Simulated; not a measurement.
**GdTe in the WC-type structure**

Level of theory: DFT, PBEsol, scalar-relativistic, collinear spin; plane waves to 420 eV with PAW datasets, Γ-centred 10×10×8 mesh, 0.05 eV Gaussian smearing; PAW files: the program's generated set soft_2.

```xyz
2
Lattice="4.0755 0.0000 0.0000 -2.0378 3.5295 0.0000 0.0000 0.0000 4.0540" Properties=species:S:1:pos:R:3 pbc="T T T"
Gd    0.0000    0.0000    0.0000
Te    2.0378    1.1765    2.0270
```

This is a trial structure: such lanthanide and actinide compounds mostly take the rock-salt structure.

Magnetic state: ferromagnetic, site spin moments Gd 7.24 μB.

Path: Γ–M–K–Γ–A–L–H–A | L–M | H–K, with Γ = (0.000, 0.000, 0.000), M = (0.500, 0.000, 0.000), K = (0.333, 0.333, 0.000), A = (0.000, 0.000, 0.500), L = (0.500, 0.000, 0.500), H = (0.333, 0.333, 0.500) in reciprocal vectors of the calculation's cell.

Is it a metal or an insulator, and if it has a gap, where are the band edges on this path?

A metal: bands cross the Fermi level.

Levels between -4 and 4 eV from the Fermi level at the path's named points:
| point | spin | below E_F (eV) | above E_F (eV) |
| --- | --- | --- | --- |
| Γ | up | -2.24 -2.24 -1.77 -1.57 | 1.53 2.38 2.38 3.05 3.05 |
| Γ | down | -1.94 -1.94 -1.83 -0.54 | 0.13 0.20 0.20 0.24 0.24 0.32 0.54 2.55 3.48 3.48 |
| M | up | -2.74 -1.88 -1.19 | 1.88 3.19 3.25 3.38 3.68 |
| M | down | -2.60 -1.98 -0.21 | 0.19 0.22 0.26 0.28 0.28 0.32 0.50 2.89 |
| K | up | -3.89 -2.69 | 0.87 1.03 1.70 1.70 |
| K | down | -3.67 -2.62 | 0.12 0.17 0.22 0.23 0.27 0.32 0.39 1.82 2.40 2.71 2.88 |
| A | up | -1.66 -1.66 | 0.56 0.56 2.42 2.42 2.48 |
| A | down | -1.74 -1.74 | 0.16 0.17 0.29 0.29 0.32 0.42 0.42 1.75 1.75 3.16 3.16 3.80 |
| L | up | -3.04 -0.49 | 2.69 3.26 3.53 3.94 |
| L | down | -2.83 | 0.16 0.19 0.23 0.27 0.27 0.27 0.29 0.95 3.50 |
| H | up | -3.09 -0.04 | 2.30 3.23 3.65 |
| H | down | -3.94 -2.81 | 0.14 0.19 0.23 0.25 0.26 0.27 0.28 1.57 3.39 |

Without a U the 4f levels of Gd lie too near the Fermi level, so their share of the states there, and what hangs on it, is overstated. Spin–orbit coupling, which matters for such heavy elements, is left out. The run wasn't fully tested for a lower electronic state. Site moments are of spin, integrated over atomic spheres. No antiparallel order was tried.

The run behind this (2 atoms in its input, 2 SCF iterations) needed 47 s (wall time) on 4 threads (processor not recorded). Launch command: `dft run input.yaml --threads 4 --pin off --max-ram 4096MiB --backend cpu --events-out ev --progress --plain --runs-dir out`. The program was a development build.
